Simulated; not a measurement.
TaSe₂, relaxation

The command:

```bash
dft run input.yaml --threads 2 --pin off --max-ram 3584MiB --backend cpu --events-out ev --progress --plain --runs-dir out
```

Input:

```yaml
crystal:
  lattice:
    - [1.769402, 3.064693, 0.0]
    - [-1.769402, 3.064693, 0.0]
    - [0.0, 0.0, 19.285205]
  atoms:
    - { symbol: Se, position: [0.0, 0.0, 0.1648] }
    - { symbol: Se, position: [0.0, 0.0, 0.3352] }
    - { symbol: Se, position: [0.0, 0.0, 0.6648] }
    - { symbol: Se, position: [0.0, 0.0, 0.8352] }
    - { symbol: Ta, position: [0.6667, 0.6666, 0.25] }
    - { symbol: Ta, position: [0.3333, 0.3334, 0.75] }
  symmetry: { tolerance: 0.0003 }
kpoints:
  mp_grid: { grid: [11, 11, 2], shift: [0, 0, 0] }
magnetization:
  spin_polarized: false
scf:
  occupations: { method: gaussian, width: 0.0749 }
  lower_state_search: "off"
hamiltonian:
  pseudopotentials: { kind: paw }
  xc: r2scan
basis:
  ecutwfc: 500
  fft_grid_basis: typed
relax:
  max_steps: 40
output:
  forces: true
  stress: true
  eigenvalues: true
  bader: true
  populations: true
  elf: true
  write_potential: true
  volumetric_format: npy
  dos:
    e_range: [-12, 8]
    de: 0.05
    projected: { site_lists: { Se: [Se], Ta: [Ta] } }
checkpoint:
  read: saved_state
```

Origin of the cell: a known structure type with other elements, at an estimated volume, so it need not be a known compound.

The saved state is a converged single point of the same cell.

Output (shortened):

```
Warning: the atoms were moved onto the symmetric positions of the space group found under crystal.symmetry.tolerance 3.0e-4 (fractional; no operation is sought that the atoms, as they stand i […]
Warning: output.stress: scf.convergence.dr2_threshold = 1e-7 eV (the SCF's general default) is looser than the 6e-10 eV advised for a printed stress (1e-10 eV for each atom of the cell: 6). W […]
Pseudopotentials: kind: paw
Pseudopotential: Se, paw, valence charge 16, recommended cutoff 500 eV (meta_gga), Se.paw
Pseudopotential: Ta, paw, valence charge 13, recommended cutoff 500 eV (meta_gga), Ta.paw
Functional definition: r2SCAN
  exchange = r2scan_x(k0 = k0, k1 = k1, a1 = a1)
  correlation = r2scan_c
Crystal: 6 atoms, lattice volume = 209.155 Å³
Basis set: ecut = 500 eV, 5303 PW (Γ), exchange–correlation on 108×108×576 points (64 copies of the dense FFT grid, shifted against one another)
Bands: 54, of which v1, the nominal top of the filled ones, is band 45 counted from 1 (44 counted from 0)
[… 10 lines left out …]
Initial density: read from a saved state, or passed on in memory by an earlier SCF of this step, an earlier step, the calling program or the single point that the run made first
Functional: x = r2scan, c = r2scan; τ floored in thin density (d = 2e-4 eV/Å³)
SCF iter   1: F=-41806.537711 eV  HF=-41806.544211 eV  Δρ=1.05e-3  dr2=3.13e-3  dr2_τ=1.08e-3
SCF iter   2: F=-41806.539332 eV  HF=-41806.540121 eV  Δρ=4.19e-4  dr2=1.07e-3  dr2_τ=2.06e-5
SCF iter   3: F=-41806.539902 eV  HF=-41806.539841 eV  Δρ=1.15e-4  dr2=7.65e-5  dr2_τ=1.76e-6
SCF iter   4: F=-41806.540050 eV  HF=-41806.540048 eV  Δρ=3.56e-5  dr2=5.02e-6  dr2_τ=5.43e-8
SCF iter   5: F=-41806.540052 eV  HF=-41806.540052 eV  Δρ=1.02e-5  dr2=2.83e-7  dr2_τ=1.23e-8
SCF iter   6: F=-41806.540052 eV  HF=-41806.540052 eV  Δρ=3.54e-6  dr2=2.71e-8  dr2_τ=1.45e-9
relax step   1: F+E_penalty+E_count = -41806.540052 eV  Δ(F+E_penalty+E_count) = +0.000e0 eV  max|allowed force component| = 1.164e-1 eV/Å  Δτ_max = 0.0000 Å  (6 SCF iters, accepted)
relax step   2: F+E_penalty+E_count = -41806.531227 eV  Δ(F+E_penalty+E_count) = +8.825e-3 eV  max|allowed force component| = 2.951e-1 eV/Å  Δτ_max = 0.0251 Å  (5 SCF iters, dr2 threshold 8.47e-7 eV, rejected (line search))
relax step   3: F+E_penalty+E_count = -41806.541740 eV  Δ(F+E_penalty+E_count) = -1.688e-3 eV  max|allowed force component| = 1.685e-3 eV/Å  Δτ_max = 0.0073 Å  (6 SCF iters, accepted)
WARN: The output density's exchange-correlation potential varies sharply where the density is thin. Do not read a vacuum level from v_tot or v_xc, or from such a field of the output density. […]
SCF 4 converged in 2 iterations: F = -41806.541740 eV  dr2 = 1.85e-9
SCF converged after 2 iterations
Free energy (F): -41806.541740 eV
Harris-Foulkes:  -41806.541740 eV  (|F-HF|=2.14e-9)
Internal energy: -41806.528591 eV  (E = F + TS)
E sigma→0 (E₀):  -41806.535166 eV
Entropy (-TS):   -0.013148 eV (-2.191 meV/atom)
Fermi energy:    4.903333 eV
--- Per-component energies (eV) ---
  E_band       = -2375.237390
  E_kinetic    = 1205.922899
  E_local      = -22618.874703  (includes V_loc(G=0)·N_el)
  E_nonlocal   = -2353.545104
  E_hartree    = 10813.377051
  E_xc         = -801.490925
  E_vxc        = -866.138050  (∫ρ·V_xc dr)
  E_paw        = -24545.265642  (= ΣΔE_a)
  E_vpaw       = 587.395479  (= ΣTr[D̂ρ^β])
  E_aug_tail   = -0.000657  (compensation charges beyond the density's cutoff)
  E_vtau       = 43.247905  (kinetic-family band-sum trace: ∫τ·v_τ [+ j·A + Jᵃ·Aᵃ] dr)
  E_ewald      = -3498.079870
  E_core_change = -8.571642  (= ΣΔE_core)
  E_smearing   = -0.013148  (= −TS)
  Σ components = -41806.541740   (vs F -41806.541740, Δ=0.00e0)
--- Forces (eV/Å), atoms counted from 1 ---
  atom   1  Se    -0.000000     0.000000    -0.001635
  atom   2  Se    -0.000000     0.000000     0.001635
  atom   3  Se    -0.000000    -0.000000    -0.001635
  atom   4  Se     0.000000    -0.000000     0.001635
  atom   5  Ta     0.000000     0.000000     0.000000
  atom   6  Ta     0.000000     0.000000     0.000000
  max |Σ_I F_I| component: 6.94e-18 eV/Å
--- Stress (GPa, compression-positive) ---
       -2.774238      -0.000000       0.000000
        0.000000      -2.774238       0.000000
        0.000000       0.000000      -0.016022
  P = ⅓ Tr σ = -1.8548 GPa (-18.548 kbar)
--- Relaxed structure (3 steps of the walk, 2 accepted, 0 SCFs on fresh bases) ---
  F+E_penalty+E_count = -41806.541740 eV   max|allowed force component| = 1.685e-3 eV/Å
  atoms:
    - { symbol: Se, position: [0.0, 0.0, 0.165180] }
    - { symbol: Se, position: [0.0, 0.0, 0.334820] }
    - { symbol: Se, position: [0.0, 0.0, 0.665180] }
    - { symbol: Se, position: [0.0, 0.0, 0.834820] }
    - { symbol: Ta, position: [0.666667, 0.666667, 0.25] }
    - { symbol: Ta, position: [0.333333, 0.333333, 0.75] }
--- Löwdin populations: 6 sites ---
  site symbol       q [e]
     0     Se     16.2183
     1     Se     16.2183
     2     Se     16.2183
     3     Se     16.2183
     4     Ta     12.3647
     5     Ta     12.3647
  spilling = 0.004414 (of n_electrons = 90.000000)
--- Bader charges: 6 sites ---
  site symbol  charge [e]  shift [e]
     0     Se     -0.8443     0.0029
     1     Se     -0.8443     0.0029
     2     Se     -0.8443     0.0029
     3     Se     -0.8443     0.0029
     4     Ta      1.6886     0.0057
     5     Ta      1.6886     0.0057
  estimated error of the sums over rays = 8.0e-4 e
```

Before:

Space group P6_3/mmc (No. 194); the run's cell has a = 3.539 Å, b = 3.539 Å, c = 19.285 Å, α = 90.00°, β = 90.00°, γ = 60.00°. Shortest distances: Se–Ta 2.62 Å, Se–Se 3.29 Å, Ta–Ta 3.54 Å.

After:

Space group P6_3/mmc (No. 194); the run's cell has a = 3.539 Å, b = 3.539 Å, c = 19.285 Å, α = 90.00°, β = 90.00°, γ = 60.00°. Shortest distances: Se–Ta 2.62 Å, Se–Se 3.27 Å, Ta–Ta 3.54 Å.

- Free energy lowered by: 0.3 meV/atom
- Final pressure: -1.85 GPa
- Relaxation steps listed: 3

Caveats: no moments, though an odd count or open d shells may carry them; no spin-orbit coupling, though heavy elements are present; the SCF threshold is looser than advised for a stress; the exchange-correlation potential is rough where the density is thin; the relaxation held the start's symmetry, so the end may be a saddle point.

It ran for 3.2 min on 2 threads of Arm Neoverse N1, on a shared host, peak memory 1.2 GiB, from a saved density.
